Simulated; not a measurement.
MnBr2:

```
Mn Br
1.0
     3.51316   -2.15364    0.00000
     3.51316    2.15364    0.00000
    -0.00692    0.00000    9.90858
Mn Br
2 4
Direct
  0.00000 0.00000 0.00000
  0.00000 0.00000 0.50000
  0.68790 0.68790 0.14445
  0.68790 0.68790 0.64445
  0.31210 0.31210 0.35555
  0.31210 0.31210 0.85555
```

The cell comes from a database or a generator and needn't be the stable form of this composition.

The cell isn't the ideal one: another cell of the same crystal, with 6 atoms.

Base run:

```yaml
Program: an electronic-structure code
Functional: PBE
Potentials_or_basis: built-in PAW
Cutoff: "420 eV (not typed: the program's choice for these potentials)"
k_mesh: 5 × 5 × 2
Occupations: gaussian, width 0.05 eV
Spin: collinear spin, ferrimagnetic start
Starting_moments: "[4.0, -2.0, 0.0, 0.0, 0.0, 0.0] μB"
Hubbard_terms: Mn d U = 8 eV
```

Its results: band gap on the k mesh 2.64 eV; pressure 4.2 GPa; net moment 0.00 μB per cell; site moments Mn +4.62, -4.62; Br +0.00, -0.00 μB; largest force 1.161 eV/Å.

Q: The run is repeated on the same cell with these changes: functional from PBE to PBEsol; hubbard terms from Mn d U = 8 eV to Mn d U = 7 eV. What comes out?

A: Band gap on the k mesh 2.50 eV; pressure 1.2 GPa; net moment 0.00 μB per cell; site moments Mn +4.60, -4.60; Br +0.00, -0.00 μB; largest force 1.158 eV/Å.

Several settings changed at once, so the effect can't be laid on one alone.

Caveats: the magnetic or orbital state may not be the lowest; odd divisions of the mesh miss points on the zone boundary, where band edges often lie, so the gap on the mesh can be too wide; forces of over 1 eV/Å show positions far from the minimum, so gaps and moduli don't describe the material at rest; the PAW data sets come from PBE, with cores solved anew for the run's functional, which leaves a small shift of forces and pressure (some runs).

A k mesh can miss the band edges.

Wall time of the runs with 6 atoms in the input: PBE+U single point, 8.7 s; PBEsol+U single point, 9.2 s. They ran on 2 threads of Intel Xeon Platinum 8488C (Sapphire Rapids). Launch command: `dft run input.yaml --threads 2 --pin off --max-ram 5632MiB --backend cpu --events-out ev --progress --plain --runs-dir out`. The times give a sense of scale, and aren't a controlled comparison. The hosts were shared, so the times are rough. The program was a development build.
